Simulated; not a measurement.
Level of theory: DFT PBE, scalar-relativistic, plane waves, PAW. Cutoff 420 eV, Γ-centred meshes of about 0.25 Å⁻¹ or finer for metals and 0.3 Å⁻¹ for insulators (2π included), Gaussian smearing. No spin polarisation.

Temperature and zero-point effects are left out.

Two forms of Ir₄W were relaxed alike.

A.

```
Ir W
1.0
     3.83280    0.00000    0.00000
     0.00000    3.83280    0.00000
     0.00000    0.00000    5.96658
Ir W
4 1
Cartesian
  0.0000 1.9164 1.2513
  1.9164 0.0000 4.7153
  0.0000 1.9164 4.7153
  1.9164 0.0000 1.2513
  0.0000 0.0000 2.9833
```

B.

```
Ir W
1.0
     3.81924    0.00000    0.00000
     0.00000    3.81924    0.00000
     0.00000    0.00000   12.01705
Ir W
8 2
Direct
  0.50000 0.50000 0.20810
  0.00000 0.00000 0.20810
  0.00000 0.00000 0.79190
  0.50000 0.50000 0.79190
  0.50000 0.50000 0.50000
  0.00000 0.00000 0.50000
  0.50000 0.50000 0.00000
  0.00000 0.00000 0.00000
  0.50000 0.00000 0.64677
  0.00000 0.50000 0.35323
```

**Question.** Which form is favoured at zero pressure, and by what margin per atom?

**Answer.** They are level within the accuracy (1 meV/atom apart, with A the lower in these runs). A has space group P4/mmm (No. 123), 17.5 Å³/atom and no gap on its mesh; B has space group P4/nmm (No. 129), 17.5 Å³/atom and no gap. Counting all near atoms (those within 1.25 times the shortest distance at each site; a slash parts the counts of unlike sites), A has Ir 7, W 8 and B has Ir 6/7/8, W 8. Even the lower one lies +0.55 eV/atom against the reference forms of the elements (uncorrected), so neither is stable at this level. In A, around Ir lie 1 Ir at 2.50 Å, 2 W at 2.58 Å and 4 Ir at 2.71 Å; W has 8 Ir at 2.58 Å. In B, Ir on a site of symmetry 2mm is surrounded by 1 Ir at 2.50 Å, 2 W at 2.59 Å and 4 Ir at 2.70 Å; Ir on a site of symmetry -4m2 is surrounded by 4 W at 2.60 Å and 4 Ir at 2.70 Å; W is surrounded by 8 Ir at 2.59–2.60 Å; 1 more site not described. Both come from trial cells of a structure search, whose lowest cell (P4/mmm, 17.5 Å³/atom) lies 89 meV/atom below the lower of the two.

The k mesh leaves some 4 meV/atom of noise in the energy of each metallic cell. These runs have no spin–orbit coupling, which can matter for Ir and W. Trial moments fell under 0.15 μB along the way in P4/mmm and P4/nmm; another start might hold them. Cells relaxed within their symmetry can be saddle points. Some types were kept out of the candidates beforehand, so the set may lack a known form.

Wall time of the runs with 5 to 10 atoms in the input, where recorded: PBE single point (2 runs), 12 to 47 s each; PBE cell relaxation (3 runs), 61 s to 3 min each. They ran on one thread of Intel Xeon Platinum 8375C (Ice Lake). Launch command: `dft run input.yaml --threads 1 --pin off --max-ram 2560MiB --backend cpu --events-out ev --progress --plain --runs-dir out`. This isn't a like-for-like benchmark. The hosts were shared with other jobs. The program was a development build.
